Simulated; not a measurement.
# 5 guesses for Ta2Sn and where they end

Computed with DFT PBE, scalar-relativistic, plane waves, PAW. Settings: cutoff 420 eV, Γ-centred meshes spaced at most about 0.3 Å⁻¹, and about 0.25 Å⁻¹ or finer for metals (2π included), Gaussian smearing. No spin polarisation in the final relaxations.

Each guess was relaxed in cell and atoms at zero pressure, within the symmetry of its start. All energies are static (0 K, no zero-point motion). Coordination counts all near atoms (those within 1.25 times the shortest distance at each site; a plus sign parts nearer from farther groups; a slash parts the counts of unlike sites).

| guess | made from | start group | V start (Å³/atom) | end group | V end (Å³/atom) | coordination at the end | gap on mesh (eV) | E over the lowest end (meV/atom) |
| --- | --- | --- | --- | --- | --- | --- | --- | --- |
| 1 | Hg2Pt type | P4/mmm | 19.8 | ? | ? | ? | ? | ? |
| 2 | TmCd2 type | P-3m1 | 20.1 | P-3m1 | 19.4 | Ta 8+6, Sn 8+6 | 0 | 0 |
| 3 | Ga2Au type | Fm-3m | 20.0 | Fm-3m (fluorite) | 22.4 | Ta 4+6, Sn 8 | 0 | 654 |
| 4 | YbFe2 type | Fd-3m | 21.0 | Fd-3m (cubic Laves (C15)) | 20.6 | Ta 6+6, Sn 16 | 0 | 167 |
| 5 | Cu2Se type | F-43m | 19.0 | F-43m | 23.5 | Ta 8/4+6, Sn 4+6 | 0 | 699 |

Guess 1 as it starts:

```
CELL_PARAMETERS angstrom
4.58700 0.00000 0.00000
0.00000 4.58700 0.00000
0.00000 0.00000 2.82047
ATOMIC_POSITIONS crystal
Ta 0.50000 0.00000 0.50000
Ta 0.00000 0.50000 0.50000
Sn 0.00000 0.00000 0.00000
```

Task: Predict the end of this guess and its energy over the lowest end.

Result: It ends in space group P4/mmm (No. 123), with a = 3.835 Å, c = 4.596 Å, 22.5 Å³/atom and no gap. It lies 0.47 eV/atom over the lowest end, above guess 4 and below guess 3. Counting all near atoms, this end has Ta 4+4, Sn 8 and the lowest (guess 2) has Ta 8+6, Sn 8+6.

```
Ta Sn
1.0
     3.83480    0.00000    0.00000
     0.00000    3.83480    0.00000
     0.00000    0.00000    4.59555
Ta Sn
2 1
Direct
  0.50000 0.00000 0.50000
  0.00000 0.50000 0.50000
  0.00000 0.00000 0.00000
```

The zero of energy is the elements' standard structures at the same level; no fitted shifts are applied. The references include grey tin.

Task: Is the lowest end bound against the elements?

Result: No: its formation energy is +0.16 eV/atom. The separate elements lie lower, so it is unstable against them.

Spin–orbit coupling, which can matter for Ta, is left out. A magnetic state wasn't ruled out in cells without spin, among them F-43m. With atoms moved at random, P-3m1 came back. Other cells relaxed within their symmetry can be saddle points. A lower structure may well exist outside this small set. Some candidate types were left out of the draw beforehand, so a known form may be missing.

Cost: 5 of the runs behind this (PBE cell relaxation; inputs of 3 to 6 atoms) took 51 s to 3.7 min of wall time each (median 2.2 min), on one thread of Intel Xeon at 2.5 GHz (Skylake/Cascade Lake). Launch command: `dft run input.yaml --threads 1 --pin off --max-ram 2560MiB --backend cpu --events-out ev --progress --plain --runs-dir out`. The hosts were shared, and the program was a development build.
